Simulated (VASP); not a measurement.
# Pd (Fmmm) in VASP: a series of runs, part 2 of 2

VASP 6.6.1. The steps go on from the part before.

### Step 3. Single point, PBE

INCAR

```
PREC = Accurate ; ENCUT = 520
EDIFF = 1E-6 ; ISMEAR = 0
SIGMA = 0.1 ; LREAL = False
LASPH = True ; NELM = 80
ALGO = Normal ; ISIF = 2
LWAVE = False ; LCHARG = True
GGA = PE ; LELF = True
LVHAR = True ; NBANDS = 28
```

KPOINTS

```
regular mesh
0
Gamma
  6 6 4
```

POSCAR

```
Pd
1.0
    1.3784923732     -4.9673217121      0.0000000000
    1.3784923732      4.9673217121      0.0000000000
    0.0000000000      0.0000000000      4.6779741534
Pd
4
Direct
    0.1310323453      0.8689676547      0.9999807848
    0.6310323453      0.3689676547      0.5000192152
    0.8689676547      0.1310323453      0.0000192152
    0.3689676547      0.6310323453      0.4999807848
```

Potentials or basis: VASP PAW PBE potentials, release 64 (Pd).

On the command line:

```bash
cat potpaw_PBE.64/Pd/POTCAR > POTCAR
mpirun -np 1 vasp_std > vasp.out
```

OUTCAR:

```text
PREC = Accurate
   ENCUT = 520
   EDIFF = 1E-6
   ISMEAR = 0
   LREAL = False
   LASPH = True
   NELM = 80
   ISIF = 2
   GGA = PE

 ion  position               nearest neighbor table
   1  0.131  0.869  1.000-   3 2.60   2 2.71   2 2.71   2 2.72   2 2.72   3 2.74   3 2.74   4 3.33
                             4 3.33
   2  0.631  0.369  0.500-   4 2.60   1 2.71   1 2.71   1 2.72   1 2.72   4 2.74   4 2.74   3 3.33
                             3 3.33
   3  0.869  0.131  0.000-   1 2.60   4 2.71   4 2.71   4 2.72   4 2.72   1 2.74   1 2.74   2 3.33
                             2 3.33
   4  0.369  0.631  0.500-   2 2.60   3 2.71   3 2.71   3 2.72   3 2.72   2 2.74   2 2.74   1 3.33
                             1 3.33

  LATTYP: Found a base centered orthorhombic cell.
 ALAT       =     2.7569847464
 B/A-ratio  =     3.6034451903
 C/A-ratio  =     1.6967718663

  Lattice vectors:

 A1 = (   1.3784923732,  -4.9673217121,   0.0000000000)
 A2 = (   1.3784923732,   4.9673217121,   0.0000000000)
 A3 = (   0.0000000000,   0.0000000000,   4.6779741534)

Analysis of symmetry for initial positions (statically):
=====================================================================
[... 181 lines left out ...]

 val. band max:        8.5770949166   @ k =   0.5000   0.0000   0.0000
 cond. band min:       8.5985573019   @ k =   0.5000   0.0000   0.2500
 fundamental gap:      0.0214623853
 Fermi energy:         8.5946086825

 k-point     1 :       0.0000    0.0000    0.0000
  band No.  band energies     occupation
      1       1.9621      2.00000
      2       3.6686      2.00000
      3       3.6730      2.00000
      4       3.8918      2.00000
      5       4.0047      2.00000
      6       4.5201      2.00000
[... 733 lines left out ...]
     27      19.5282      0.00000
     28      20.0465      0.00000

 [... further k-points ...]

------------------------ aborting loop because EDIFF is reached ----------------------------------------

  FORCE on cell =-STRESS in cart. coord.  units (eV):
  Direction    XX          YY          ZZ          XY          YZ          ZX
  --------------------------------------------------------------------------------------
  -------------------------------------------------------------------------------------
  Total       -0.1212257     -0.1514458     -0.0750314      0.0000000      0.0000000      0.0000000
  in kB       -3.0317331     -3.7875050     -1.8764603      0.0000000      0.0000000      0.0000000
  external PRESSURE =      -2.8985661 kB  Pullay stress =       0.0000000 kB

 VOLUME and BASIS-vectors are now :
 -----------------------------------------------------------------------------
  energy-cutoff  :      520.00
  volume of cell :       64.06
      direct lattice vectors                 reciprocal lattice vectors
     1.378492373 -4.967321712  0.000000000     0.362715101 -0.100657865  0.000000000
     1.378492373  4.967321712  0.000000000     0.362715101  0.100657865  0.000000000
     0.000000000  0.000000000  4.677974153     0.000000000  0.000000000  0.213767748

 POSITION                                       TOTAL-FORCE (eV/Angst)
 -----------------------------------------------------------------------------------
      1.37849      3.66556      4.67788         0.000000      0.002315      0.001568
      1.37849     -1.30176      2.33908         0.000000      0.002315     -0.001568
      1.37849     -3.66556      0.00009         0.000000     -0.002315     -0.001568
      1.37849      1.30176      2.33890         0.000000     -0.002315      0.001568
 -----------------------------------------------------------------------------------
    total drift:                               -0.000000     -0.000000      0.000000

  FREE ENERGIE OF THE ION-ELECTRON SYSTEM (eV)
  ---------------------------------------------------
  free  energy   TOTEN  =       -20.3023106837 eV

  energy  without entropy=      -20.2682021265  energy(sigma->0) =      -20.28525641
```

OSZICAR:

```text
N       E                     dE             d eps       ncg     rms          rms(c)
DAV:   1     0.252051094777E+03    0.25205E+03   -0.20501E+04  2184   0.140E+03
DAV:   2    -0.148189307695E+02   -0.26687E+03   -0.25378E+03  2300   0.314E+02
DAV:   3    -0.212943141629E+02   -0.64754E+01   -0.63715E+01  2408   0.525E+01
DAV:   4    -0.213443954309E+02   -0.50081E-01   -0.50064E-01  2400   0.444E+00
DAV:   5    -0.213452541574E+02   -0.85873E-03   -0.85872E-03  2392   0.657E-01    0.129E+01
DAV:   6    -0.203441086401E+02    0.10011E+01   -0.30610E+00  2300   0.132E+01    0.633E+00
DAV:   7    -0.203125565744E+02    0.31552E-01   -0.30271E-02  2360   0.102E+00    0.326E+00
DAV:   8    -0.203022749890E+02    0.10282E-01   -0.35144E-03  2320   0.367E-01    0.483E-02
DAV:   9    -0.203022955032E+02   -0.20514E-04   -0.90027E-05  2416   0.560E-02    0.260E-02
DAV:  10    -0.203023118665E+02   -0.16363E-04   -0.13760E-05  2352   0.251E-02    0.850E-03
DAV:  11    -0.203023105483E+02    0.13182E-05   -0.76380E-07  1388   0.626E-03    0.219E-03
DAV:  12    -0.203023106837E+02   -0.13547E-06   -0.12363E-07  1240   0.255E-03
   1 F= -.20302311E+02 E0= -.20285256E+02  d E =-.341086E-01
```

stdout:

```text
POSCAR found type information on POSCAR Pd
 POSCAR found :  1 types and       4 ions
 scaLAPACK will be used
 LDA part: xc-table for (Slater+PW92), standard interpolation
 POSCAR, INCAR and KPOINTS ok, starting setup
 FFT: planning ... GRIDC
 FFT: planning ... GRID_SOFT
 FFT: planning ... GRID
 WAVECAR not read
 entering main loop
```

It took 60 s on 1 thread of Intel Xeon Platinum 8488C (Sapphire Rapids), shared host; peak memory 0.24 GiB.

Results:

| Quantity | Value |
| --- | --- |
| Free energy | -20.3023 eV |
| Pressure | -0.3 GPa |
| Band gap on the k mesh | none (metal or under the smearing width) |

Forces in eV/Å, atoms in the order of the input:
```
Pd   0.000  0.002  0.002
Pd   0.000  0.002 -0.002
Pd   0.000 -0.002 -0.002
Pd   0.000 -0.002  0.002
```

Stress tensor (GPa, compression positive):
```
-0.30  0.00  0.00
 0.00 -0.38  0.00
 0.00  0.00 -0.19
```

Levels at points of the mesh, in eV from the Fermi level:
```tsv
k point	band 16	band 17	band 18	band 19	band 20	band 21	band 22	band 23	band 24	band 25
(0.00, 0.00, 0.00)	-1.23	-0.71	-0.25	0.19	0.26	0.35	0.53	0.96	5.34	6.42
(0.50, 0.00, 0.00)	-1.39	-1.06	-1.06	-0.02	-0.02	2.58	2.58	5.37	5.37	9.22
(0.50, 0.50, 0.00)	-1.24	-0.98	-0.61	-0.24	0.08	0.13	0.33	3.87	4.47	6.47
(0.00, 0.00, 0.50)	-1.34	-1.30	-1.30	-0.92	-0.92	-0.86	-0.86	4.06	4.06	5.66
(0.50, 0.00, 0.50)	-0.66	0.14	0.14	0.20	0.20	2.41	2.41	4.19	4.19	6.21
(0.50, 0.50, 0.50)	-1.54	-1.15	-1.15	-0.38	-0.38	-0.33	-0.33	-0.08	-0.08	12.70
```

Caveat: the k mesh is coarse (spacing up to 0.39 Å⁻¹), so the values aren't converged.

### Step 4. Single point, PBE

INCAR

```
SYSTEM = Pd
ALGO     = Fast           ! electronic algorithm
EDIFF    = 1E-6           ! SCF threshold, eV
ENCUT    = 520            ! plane-wave cutoff, eV
GGA      = PE             ! functional
ISIF     = 2              ! what is computed and relaxed
ISMEAR   = 0              ! smearing method
LASPH    = .True.         ! aspherical terms in the spheres
LCHARG   = .True.         ! write CHGCAR
LELF     = .True.         ! ELF
LREAL    = .False.        ! projectors in reciprocal space
LVHAR    = .True.       
LWAVE    = .False.        ! write WAVECAR
NBANDS   = 28             ! bands
NELM     = 80             ! most SCF steps
PREC     = Accurate       ! precision mode
SIGMA    = 0.1            ! smearing width, eV
```

KPOINTS

```
k-points
0
Gamma
  6 6 4
  0 0 0
```

POSCAR

```
Pd
1.0
    1.5527781304     -4.9257312295      0.0000000000
    1.5527781304      4.9257312295      0.0000000000
    0.0000000000      0.0000000000      4.1094671971
Pd
4
Direct
    0.0980000000      0.9020000000      0.9100000000
    0.5980000000      0.4020000000      0.5900000000
    0.9020000000      0.0980000000      0.0900000000
    0.4020000000      0.5980000000      0.4100000000
```

On the command line:

```bash
cat potpaw_PBE.64/Pd/POTCAR > POTCAR
mpirun -np 1 vasp_std > vasp.out
```

Wall time 69 s (1 thread of Intel Xeon Platinum 8488C (Sapphire Rapids), shared host); peak memory 0.23 GiB.

Results (log left out):

- Free energy: -5.9637 eV
- Pressure: 111.0 GPa
- Largest force: 15.544 eV/Å
- Band gap on the k mesh: none (metal or under the smearing width)

Forces in eV/Å, atoms in the order of the input:
```
Pd    0.000  -9.891  11.990
Pd    0.000  -9.891 -11.990
Pd    0.000   9.891 -11.990
Pd    0.000   9.891  11.990
```

Stress tensor (GPa, compression positive):
```
139.87   0.00   0.00
  0.00  83.94   0.00
  0.00   0.00 109.25
```

Levels at points of the mesh, in eV from the Fermi level:
```
           k point  band 18  band 19  band 20  band 21  band 22  band 23
(0.00, 0.00, 0.00)    -0.65     0.04     0.37     0.66     0.99     2.78
(0.50, 0.00, 0.00)    -1.10    -0.40    -0.40     0.10     0.10     3.79
(0.50, 0.50, 0.00)    -0.59    -0.38     0.50     0.55     0.98     6.24
(0.00, 0.00, 0.50)    -1.45    -0.15    -0.15    -0.12    -0.12     3.76
(0.50, 0.00, 0.50)    -0.52    -0.20    -0.20     0.86     0.86     3.98
(0.50, 0.50, 0.50)    -1.21    -0.29    -0.29    -0.16    -0.16     0.60
```

Caveat: the k mesh is coarse (spacing up to 0.38 Å⁻¹), so the values aren't converged; the pressure on the cell as given is tens of GPa; forces of over 1 eV/Å show positions far from the minimum, so gaps and moduli don't describe the material at rest.

### Step 5. The runs side by side

```csv
cell,k mesh,mesh quality,gap on the mesh (eV),pressure (GPa),largest force (eV/Å)
"Fmmm, 16.05 Å³/atom",24 × 24 × 24,not flagged,none,-0.3,0.01
"Fmmm, 16.02 Å³/atom",6 × 6 × 4,coarse,none,-0.3,-
"Cmce, 15.72 Å³/atom",6 × 6 × 4,coarse,none,111.0,15.54
```

Alike in all rows: task single point; level PBE; potentials or basis VASP PAW PBE potentials, release 64 (Pd); no spin polarisation; cutoff (eV) 520; smearing gaussian 0.1 eV.

Caveats: some runs use coarse meshes; the pressure on the cell as given is tens of GPa (some runs); forces of over 1 eV/Å show positions far from the minimum, so gaps and moduli don't describe the material at rest (some runs).

Total energies depend on the potentials used, so only differences within one code and one set of settings carry meaning.
